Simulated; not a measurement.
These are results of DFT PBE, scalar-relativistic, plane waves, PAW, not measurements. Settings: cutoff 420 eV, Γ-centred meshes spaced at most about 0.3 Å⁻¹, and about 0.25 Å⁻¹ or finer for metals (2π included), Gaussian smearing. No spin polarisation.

All energies are static (0 K, no zero-point motion).

Question: Order these relaxed structures of In2P by energy, lowest first, with the energy over the lowest of them.
A.

```xyz
3
Lattice="5.2279 0.0000 0.0000 -2.6139 4.5275 0.0000 0.0000 0.0000 3.0341" Properties=species:S:1:pos:R:3 pbc="T T T"
In    0.0000    3.0183    1.5171
In    2.6139    1.5092    1.5171
P     0.0000    0.0000    0.0000
```

B.

```xyz
6
Lattice="-4.3295 4.3295 2.0882 4.3295 -4.3295 2.0882 4.3295 4.3295 -2.0882" Properties=species:S:1:pos:R:3 pbc="T T T"
In    4.3295    2.1648    0.5220
In    2.1648    4.3295   -0.5220
In    2.1648    0.0000    1.5661
In    0.0000    2.1648    2.6102
P     0.0000    0.0000    0.0000
P     0.0000    4.3295    1.0441
```

C.

```xyz
9
Lattice="7.0768 0.0000 0.0000 -3.5384 6.1287 0.0000 0.0000 0.0000 6.9629" Properties=species:S:1:pos:R:3 pbc="T T T"
In    1.6154    1.6183    2.1900
In    4.8676    0.5898    4.5110
In    4.1322    3.9206    6.8320
In    0.5938    2.2081    4.7729
In   -1.9230    4.5104    2.4519
In    1.3292    5.5388    0.1310
P     3.6618    0.0000    2.3210
P    -1.8309    3.1712    4.6419
P     1.7075    2.9574    0.0000
```

Answer: C (0 meV/atom), B (17 meV/atom), A (199 meV/atom). Forms: C P3_121; B I4_1/amd; A P6/mmm. Counting P atoms around In (those within 1.25 times the shortest such distance or 1.15 times the sum of covalent radii; the shortest distance is added where it is long for a bond): C has In 2; B has In 2; A has In 6 from 3.4 Å. All come from invented guesses. Even the lowest of the cells shown lies +0.20 eV/atom against the elements.

For metals, differences of a few meV/atom aren't resolved. In P3_121, P6/mmm an odd number of electrons in the primitive cell allows no gap without spin; a larger cell or a magnetic state could open one. Cells relaxed within their symmetry can be saddle points. Some candidate types were left out of the draw beforehand, so a known form may be missing.
